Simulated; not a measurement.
Level of theory: DFT PBE, scalar-relativistic, plane waves, PAW. Settings: cutoff 420 eV, Γ-centred meshes spaced at most about 0.3 Å⁻¹ (2π included), Gaussian smearing. No spin polarisation in the final relaxations.

Temperature and zero-point effects are left out.

Two relaxed structures of BeZn3Se4:

A.

```yaml
crystal:
  lattice:
    - [3.94874, 0.00000, 0.00000]
    - [-1.97437, 3.41971, 0.00000]
    - [0.00000, 0.00000, 13.03797]
  atoms:
    - { symbol: Be, position: [0.33333, 0.66667, 0.00121] }
    - { symbol: Zn, position: [0.33333, 0.66667, 0.50085] }
    - { symbol: Zn, position: [0.66667, 0.33333, 0.24255] }
    - { symbol: Zn, position: [0.66667, 0.33333, 0.75972] }
    - { symbol: Se, position: [0.33333, 0.66667, 0.17339] }
    - { symbol: Se, position: [0.33333, 0.66667, 0.69040] }
    - { symbol: Se, position: [0.66667, 0.33333, 0.43195] }
    - { symbol: Se, position: [0.66667, 0.33333, 0.94994] }
```

B.

```yaml
crystal:
  lattice:
    - [3.94479, 0.00000, 0.00000]
    - [0.00000, 7.90548, 0.00000]
    - [0.00000, 0.00000, 5.60898]
  atoms:
    - { symbol: Be, position: [0.00000, 0.50000, 0.00480] }
    - { symbol: Zn, position: [0.00000, 0.00000, 0.99829] }
    - { symbol: Zn, position: [0.50000, 0.73760, 0.50038] }
    - { symbol: Zn, position: [0.50000, 0.26240, 0.50038] }
    - { symbol: Se, position: [0.00000, 0.26672, 0.23584] }
    - { symbol: Se, position: [0.00000, 0.73328, 0.23584] }
    - { symbol: Se, position: [0.50000, 0.00000, 0.73726] }
    - { symbol: Se, position: [0.50000, 0.50000, 0.78721] }
```

Question: Which form is favoured at zero pressure, and by what margin per atom?

Answer: B is lower, by 22 meV/atom. A has Be and Zn ordered on wurtzite sites, space group P3m1 (No. 156), 22.0 Å³/atom and a gap of 1.59 eV on its mesh; B has Be and Zn ordered on zinc blende sites, space group Pmm2 (No. 25), 21.9 Å³/atom and a gap of 1.65 eV. In A, Be is surrounded by 4 Se at 2.24–2.38 Å; Zn on its first site is surrounded by 4 Se at 2.45–2.47 Å; around Se on its first site lie 1 Be at 2.24 Å and 3 Zn at 2.45 Å; 5 more sites not described. In B, Be has 4 Se at 2.25–2.32 Å; Zn on a site of symmetry mm2 has 4 Se at 2.46–2.49 Å; around Se on a site of symmetry m lie 1 Be at 2.25 Å and 3 Zn at 2.47–2.49 Å; 3 more sites not described. Both come from invented guesses. A third cell relaxed alike, in I-42m, lies 7 meV/atom below the lower of the two.

Kohn–Sham gaps at this level usually fall short of measured ones. Cells relaxed within their symmetry can be saddle points.

B lies below A by 22 meV/atom, but it is not the best arrangement computed, since the I-42m cell is lower still. The preference for B probably owes much to size mismatch. Be is far smaller than Zn, and in A it fills an entire cation layer whose in-plane spacing must also fit the Zn layers. The three Be–Se bonds within that bilayer are therefore stretched, while the axial one stays short, giving the spread of 2.24–2.38 Å. In B, Be alternates with Zn within the layers, so Se can shift sideways towards Be, and the range narrows to 2.25–2.32 Å. Both binary selenides also prefer zinc blende stacking, which favours B too, though stacking alone usually changes the energy of such tetrahedral compounds only slightly. Because stacking and cation order change together here, the energy difference cannot be assigned to either alone. Nor does the ranking show that any ordered form would resist separation into BeSe and ZnSe, which the same size mismatch encourages.

Cost: 3 of the runs behind this (PBE cell relaxation; inputs of 8 atoms) took 3.1 to 9.1 min of wall time each, on one thread of AMD EPYC (Zen 3). Launch command: `dft run input.yaml --threads 1 --pin off --max-ram 2560MiB --backend cpu --events-out ev --progress --plain --runs-dir out`. The hosts were shared with other jobs. The program was a development build.
